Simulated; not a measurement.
## Computed against measured: atomisation enthalpy at 298 K

6 molecules with nitrogen; the atomisation enthalpy at 298 K in kJ/mol, computed less measured. Shapes, held fixed at every level: PBE0-D4/def2-TZVP. Flexible molecules stand in one conformer, not always the lowest. Thermal terms are harmonic and unscaled (PBE0-D4/def2-TZVP); the spin-orbit lowering of the free atoms is taken from their spectra. Programs: an electronic-structure code. Measured values: Active Thermochemical Tables, CRC Handbook of Chemistry and Physics.

Levels: A = HF/def2-SVP; B = wB97M-V/def2-TZVPP; C = B2PLYP/def2-TZVPP; D = MP2/def2-TZVPP.

| molecule | from tabulated heats | A | B | C | D |
| --- | --- | --- | --- | --- | --- |
| HNC (hydrogen isocyanide) | 1215 | -449 | +13 | -4 | -11 |
| HOCN (cyanic acid) | 1671 | -685 | +6 | -9 | +14 |
| N2H3 (hydrazinyl radical) | 1374 | -619 | +23 | +1 | -65 |
| C3H2N2 (malononitrile) | 3266 | -1103 | +19 | -2 | +24 |
| C2H7N (ethanamine) | 3480 | -962 | +12 | -29 | -72 |
| C4H9N (pyrrolidine) | 5306 | -1425 | +15 | -58 | -75 |

Which level does best on this set, which worst, and which err to one side?


```tsv
level	kind	mean error	mean absolute error	worst case
HF/def2-SVP	Hartree–Fock	-873.8	873.8	C4H9N
wB97M-V/def2-TZVPP	range-separated hybrid	+14.7	14.7	N2H3
B2PLYP/def2-TZVPP	double hybrid	-16.8	17.2	C4H9N
MP2/def2-TZVPP	perturbation theory	-30.8	43.5	C4H9N
```

On this set wB97M-V/def2-TZVPP has the smallest mean absolute error and HF/def2-SVP the largest. HF/def2-SVP is too low in 6 of 6; wB97M-V/def2-TZVPP is too high in 6 of 6; B2PLYP/def2-TZVPP is too low in 5 of 6; MP2/def2-TZVPP is too low in 4 of 6. Heats of the atoms come from ATcT where it has them. The levels differ in basis as well as in method. The smallest two are near a tie. For HF/def2-SVP and MP2/def2-TZVPP the error tends to grow with the atomisation enthalpy. Hartree–Fock lacks correlation and underbinds. Correlated wave functions converge slowly with the basis. Open shells run unrestricted. The set is small.

Cost: 30 timed runs behind this (inputs of 3 to 14 atoms) took 0.2 s to 6.2 min of wall time each (median 4.2 s), on 2 to 4 threads of various AMD EPYC and Arm Neoverse processors (where recorded). Among them: wB97M-V/def2-TZVPP single point (6 runs), 0.81 to 13 s each; PBE0-D4/def2-TZVP vibrational analysis (6 runs), 2.4 s to 6.2 min each. Launch command of the longest: `dft run in.yaml --threads 4 --pin off --events-out ev --progress --plain --max-ram 10444MiB`. This isn't a like-for-like benchmark. Some hosts were shared, and the program was a development build.
